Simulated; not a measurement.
# LaC₂ (CaC2-type structure)

**The experiment.** The Crystallography Open Database holds a cell as deposited of tetragonal LaC2 (space group I4/mmm), temperature not stated (1958): a, c = 3.934, 6.572 Å, 16.95 Å³/atom.

Level of theory: DFT, PBE, scalar-relativistic, no spin polarisation; plane waves to 420 eV with PAW datasets, Γ-centred 12×12×12 mesh, 0.05 eV Gaussian smearing. The datasets are the program's generated set soft_2.

```cif
data_structure
_symmetry_space_group_name_H-M 'P 1'
_symmetry_Int_Tables_number 1
_cell_length_a 4.3137
_cell_length_b 4.3137
_cell_length_c 4.3137
_cell_angle_alpha 125.461
_cell_angle_beta 125.461
_cell_angle_gamma 80.776
_cell_volume 51.34
loop_
_atom_site_label
_atom_site_type_symbol
_atom_site_fract_x
_atom_site_fract_y
_atom_site_fract_z
_atom_site_occupancy
La1 La 0.00000 0.00000 0.00000 1
C1 C 0.40145 0.40145 0.00000 1
C2 C 0.59855 0.59855 0.00000 1
```

The start was a prototype's sites filled with these elements; the Crystallography Open Database holds the compound in this structure.

The cell above was scaled in volume, and shape and atoms were relaxed at each volume within its symmetry. Energies are counted from the cell above.

Cell and atoms are those of this level's equilibrium.

| V (Å³/atom) | ΔE (meV/atom) | P (GPa) |
| --- | --- | --- |
| 16.17 | 15.8 | 5.7 |
| 16.43 | 8.1 | 3.9 |
| 16.77 | 1.9 | 1.9 |
| 17.11 | 0.0 | 0.0 |
| 17.45 | 1.8 | -1.7 |
| 17.80 | 7.0 | -3.2 |
| 18.31 | ? | ? |
| 18.82 | 39.1 | -6.7 |

Problem. Fill in the withheld row.

Solution. ΔE (meV/atom): 20.2, P (GPa): -5.1.

Problem. What do the points give for the equilibrium volume, the bulk modulus and its pressure derivative (third-order Birch–Murnaghan)?

Solution. V0 = 17.11 Å³/atom, B0 = 88 GPa, B0′ = 4.7.

B0·V0 = 87.8 GPa × 17.11 Å³ = 9.37 eV/atom sets the scale: near the minimum ΔE ≈ ½ B0 V0 x², with x = V/V0 − 1, and a pressure of 0.9 GPa squeezes the volume by about 1 %. At the ends of the curve: x = −5.5 % predicts 14.1 meV/atom and the run gives 15.8; x = +10.0 % predicts 46.9 meV/atom and the run gives 39.1. The curve is steeper than the parabola on the compressed side and flatter on the expanded side: the bulk modulus rises with pressure.

**Against experiment.** PBE gives 3.953, 6.571 Å and 17.11 Å³/atom, +0.9 % in volume (+0.3 % in length) from the database's cell. PBE usually overestimates volumes by a few per cent. The static lattice also lacks zero-point motion and thermal expansion, roughly 0.8 to 2.1 % in volume at 300 K (room temperature assumed) by Grüneisen's rule, γ·3k_BT/(B0·V0) with γ of 1 to 2.5, so its own overestimate is larger than the figure.

For elements this heavy, spin–orbit coupling would shift levels and gaps; it isn't included here. The cell is a metal with an odd number of electrons, and spin polarisation wasn't tried.

Wall times with 3 atoms in the input, where recorded: PBE fixed-volume relaxation (7 runs), 20 to 24 s each; PBE single point, 33 s. They ran on 2 threads of Intel Xeon Platinum 8175M (Skylake/Cascade Lake). Launch command: `dft run input.yaml --threads 2 --pin off --max-ram 3072MiB --backend cpu --events-out ev --progress --plain --runs-dir out`. This isn't a like-for-like benchmark. The hosts were shared with other jobs. The program was a development build.
